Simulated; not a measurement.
## HfO2 with boron replacing Hf — gradients around a point defect

Defect: boron replacing Hf, cell charge -1, 24 atoms; a supercell of HfO2 (fluorite type, Fm-3m) built from a COD entry, with the ions relaxed around the defect (PBE, within the symmetry of the start).

Space group Fm-3m (No. 225); a = 10.2300 Å.

```
site  Wyckoff  site symmetry       x       y       z
   B       4a           m-3m  0.0000  0.0000  0.0000
 Hf2      24d           m.mm  0.2500  0.2500  0.0000
 Hf8       4b           m-3m  0.5000  0.5000  0.5000
  O9      32f            .3m  0.1235  0.1235  0.1235
 O12      32f            .3m  0.6248  0.3752  0.3752
```

One atom of each set is listed; the run and its k-mesh use a cell of 24 atoms with edges of 7.23, 7.23, 7.23 Å.

Level of theory: DFT, r2SCAN, plane waves and PAW, scalar-relativistic, 500 eV cutoff, Γ-centred 3×3×3 k-points, Fermi–Dirac smearing 0.01 eV, cell charge -1.

V_zz is the principal component of the electric field gradient with the largest magnitude, η = (V_xx − V_yy)/V_zz and C_Q = eQV_zz/h.

Moments used: Q(11B) = 40.59 mb; Q(17O) = -25.58 mb; Q(177Hf) = 3365 mb.

Problem. What gradients do the nuclei at and around the defect feel?

Solution. The run is not spin-polarised.

```json
{"site": "B", "atoms alike": "1", "distance (Å)": "0.00", "V_zz (10²¹ V/m²)": "0.00", "η": "–", "C_Q (MHz)": "0"}
{"site": "O9", "atoms alike": "8", "distance (Å)": "2.19", "V_zz (10²¹ V/m²)": "4.40", "η": "0.00", "C_Q (MHz)": "-2.72"}
{"site": "Hf2", "atoms alike": "6", "distance (Å)": "3.62", "V_zz (10²¹ V/m²)": "-6.31", "η": "0.18", "C_Q (MHz)": "-513"}
{"site": "O12", "atoms alike": "8", "distance (Å)": "4.24", "V_zz (10²¹ V/m²)": "0.80", "η": "0.00", "C_Q (MHz)": "-0.496"}
{"site": "Hf8", "atoms alike": "1", "distance (Å)": "5.12", "V_zz (10²¹ V/m²)": "0.00", "η": "–", "C_Q (MHz)": "0"}
```

In the pure host every site is cubic and has no gradient, so all of these come from the defect and its images.

The impurity has 8 O at 2.19 Å, 12 Hf at 3.62 Å.

The defect repeats with the cell of 24 atoms, so it feels its images. Hf2, O12 and Hf8 lie about as near to a second image as to the first, so V_zz and η there (zeros too) aren't those beside a lone defect. The relaxation keeps the site symmetry m-3m of the start, so the impurity can't leave its site; a start off the site could end lower. The symmetry of the start holds B at 2.19 Å from its nearest O, well beyond a usual B–O bond (about 1.5 Å). This is probably a saddle point: let free, the atom would likely move off the site and bind to fewer neighbours, so the values at and beside it aren't those of the real defect. This high-symmetry form of HfO2 is unstable when cold, to shifts of the oxygen columns, towards the tetragonal form. The symmetry of the cell holds that distortion back, wholly or in part, and it would change the field gradients, the more the larger the distortion. A uniform background compensates the cell's charge. Without spin–orbit coupling the gradients at and beside Hf can be off by some per cent, at some sites by more. With a gap of 0.9 eV on this mesh, small gradients can still move by 0.1 × 10²¹ V/m² or more as the k-mesh gets denser. The cell keeps the host's lattice, and with the defect in it the r2SCAN pressure is -16 GPa (in a charged cell this depends on the convention for the mean potential).

Hardware: 1 thread of Intel Xeon 6975P-C (Granite Rapids) (x86_64; 4 cores open to the job, memory cap 3.0 GiB, no GPU), a shared host with a load of 0.8 a core. Wall time 31 s, CPU time 31 s, peak memory 1.4 GiB.
